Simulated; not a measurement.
# Calculated Ta-181 nuclear quadrupole resonance for Ta₂O₅ at a changed volume

Cell: an entry of the Crystallography Open Database (COD), relaxed with PBE at fixed cell and then changed (volume scaled by 1.06, ions relaxed).

Space group Pccm (No. 49); a = 3.7491, b = 6.3389, c = 7.9469 Å.

```
site  Wyckoff  site symmetry       x       y       z
 Ta1       2b          ..2/m  0.5000  0.5000  0.5000
 Ta3       2a          ..2/m  0.0000  0.0000  0.5000
  O5       4q            ..m  0.9988  0.6787  0.5000
  O9       2h            222  0.5000  0.5000  0.7500
 O11       2d          ..2/m  0.5000  0.0000  0.5000
 O13       2e            222  0.0000  0.0000  0.7500
```

One atom of each set is listed.

The numbers come from a DFT calculation (PBE, plane waves and PAW (field gradients read without the response of the frozen cores, which leaves them typically 4 to 6 % off), scalar-relativistic, 420 eV cutoff, Γ-centred 6×4×3 k-points, Fermi–Dirac smearing 0.02 eV).

Ta-181: I = 7/2, Q = 3170 mb (year-2017 value). Static lattice, zero field.

Sites with a gradient: Ta1 (2 atoms; 6 O at 1.99–2.19 Å); Ta3 (2 atoms; 6 O at 1.87–2.04 Å).

**Question.** The simulated spectrum has lines at 419.1, 556.9, 584.6, 624.7, 723.9, 897.5, 1308 MHz. Sort them into the sets that belong together, and say which site each set most likely comes from.

**Answer.** For I = 7/2 and η = 0 the lines are |C_Q|/14 times 1, 2 and 3; η shifts the lowest up most. At large η the states mix, and weaker lines appear at sums of the main ones; lines under 5 % of the strongest are left out. Ta1: 584.6, 723.9, 897.5, 1308 MHz (|C_Q| = 4490 MHz, η = 0.79). Ta3: 419.1, 556.9, 624.7 MHz (|C_Q| = 3184 MHz, η = 0.89).

The sites follow from the calculation. Like point charges on the first shell alone (each adding as 1/d³) would give the same order.

This high-symmetry form of Ta2O5 is unstable when cold, to bending of the straight metal–oxygen–metal chains of this idealised model. The symmetry of the cell holds that distortion back, wholly or in part, and it would change the field gradients, the more the larger the distortion. Without spin–orbit coupling the gradients at and beside Ta can be off by some per cent, at some sites by more. With a gap of 0.2 eV on this mesh, the gradients can still move by some per cent as the k-mesh gets denser. At this changed cell the PBE pressure is -5 GPa.

The run behind this (14 atoms in its input) took 33 s of wall time on one thread of Intel Xeon Platinum 8488C (Sapphire Rapids), with a peak memory of 0.64 GiB. Launch command: `dft run input.yaml --threads 1 --pin off --max-ram 3072MiB --backend cpu --events-out ev --progress --plain --runs-dir out`. The host was shared with other jobs. The program was a development build.
